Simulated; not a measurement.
KH in the NiAs-type structure, relaxed with r2SCAN: the symmetry is P6_3/mmc (No. 194, hexagonal); a = 3.896 Å, c = 6.864 Å in the conventional setting, 22.56 Å³ an atom. Around K lie 6 H at 2.83 Å; around H lie 6 K at 2.83 Å. One-shot G0W0@PBE in a PAW code on a 6×6×2 mesh (contour deformation, no spin-orbit coupling), from a PBE gap of 3.430 eV over the mesh points (the G0W0 gap is indirect on the mesh); the number N of bands summed and the screening cutoff rise together. The cell comes from a prototype generator: it can be a known phase or a hypothetical one. Spin polarisation is off.

| N | cutoff (eV) | 1000/N | G0W0 gap (eV) |
| --- | --- | --- | --- |
| 156 | 80 | 6.410 | 5.682 |
| 349 | 140 | 2.865 | 5.782 |

Problem. Lay a straight line in 1000/N through these rows.

Solution. The slope is -0.0282 eV per unit of 1000/N and the intercept 5.863 eV.

Problem. Predict the gap at N = 633 (210 eV).

Solution. 5.863 + (-0.0282) × 1.580 = 5.818 eV; the run gives 5.817 eV, -0.001 eV from the line.

Problem. With that run's result added, what limit do the last two rows suggest?

Solution. Their slope is (5.817 − 5.782)/(1.580 − 2.865) = -0.0272, which meets 1/N = 0 at 5.86 eV, against 5.863 eV from the first line. The two lines nearly agree; the k mesh isn't extrapolated.

Cost: 3 timed runs behind this (inputs of 4 atoms) needed 30 s to 7.4 min of wall time each, on 2 threads of Intel Xeon Platinum 8488C (Sapphire Rapids). Launch command: `dft run input.yaml --threads 2 --pin off --max-ram 3686MiB --backend cpu --events-out ev --progress --plain --runs-dir out`. The hosts were shared with other jobs. The program was a development build.
